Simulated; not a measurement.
Theory: DFT PBE, scalar-relativistic, plane waves, PAW. Settings: cutoff 420 eV, Γ-centred meshes spaced at most about 0.3 Å⁻¹, and about 0.25 Å⁻¹ or finer for metals (2π included), Gaussian smearing. No spin polarisation.

Each guess is relaxed in cell and atoms at zero pressure, on a coarse mesh first where it starts far from rest and then on a converged one. The steps can't lower the symmetry of the start, but it can rise. Energies are static (0 K, no zero-point motion).

Two unrelaxed guesses for SiHg:

A.

```yaml
crystal:
  lattice:
    - [3.47543, 0.00000, 0.00000]
    - [0.00000, 3.47543, 0.00000]
    - [0.00000, 0.00000, 3.47543]
  atoms:
    - { symbol: Si, position: [0.00000, 0.00000, 0.00000] }
    - { symbol: Hg, position: [0.50000, 0.50000, 0.50000] }
```

B.

```yaml
crystal:
  lattice:
    - [3.51380, 0.00000, 0.00000]
    - [0.00000, 3.51380, 0.00000]
    - [0.00000, 0.00000, 3.51380]
  atoms:
    - { symbol: Si, position: [0.50000, 0.50000, 0.50000] }
    - { symbol: Hg, position: [0.00000, 0.00000, 0.00000] }
```

Question: Where do they end, and which end is lower?

Answer: Both fall into one structure. A: Pm-3m at 21.0 Å³/atom → Pm-3m (caesium chloride type) at 20.5 Å³/atom; B: Pm-3m at 21.7 Å³/atom → Pm-3m (caesium chloride type) at 20.5 Å³/atom. Conventional cell: a = 3.449 Å. Si is surrounded by 8 Hg at 2.99 Å and 6 Si at 3.45 Å; Hg is surrounded by 8 Si at 2.99 Å and 6 Hg at 3.45 Å.

```cif
data_structure
_symmetry_space_group_name_H-M 'P 1'
_symmetry_Int_Tables_number 1
_cell_length_a 3.4489
_cell_length_b 3.4489
_cell_length_c 3.4489
_cell_angle_alpha 90.000
_cell_angle_beta 90.000
_cell_angle_gamma 90.000
_cell_volume 41.02
loop_
_atom_site_label
_atom_site_type_symbol
_atom_site_fract_x
_atom_site_fract_y
_atom_site_fract_z
_atom_site_occupancy
Si1 Si 0.50000 0.50000 0.50000 1
Hg1 Hg 0.00000 0.00000 0.00000 1
```

Ends held by symmetry can be saddle points. This end isn't the lowest form computed: that has space group Cmcm (No. 63) and lies 0.41 eV/atom below it. Even the lowest of the cells shown lies +0.64 eV/atom against the elements. These runs have no spin–orbit coupling, which can matter for Hg. Some candidate types were left out of the draw beforehand, so a known form may be missing.
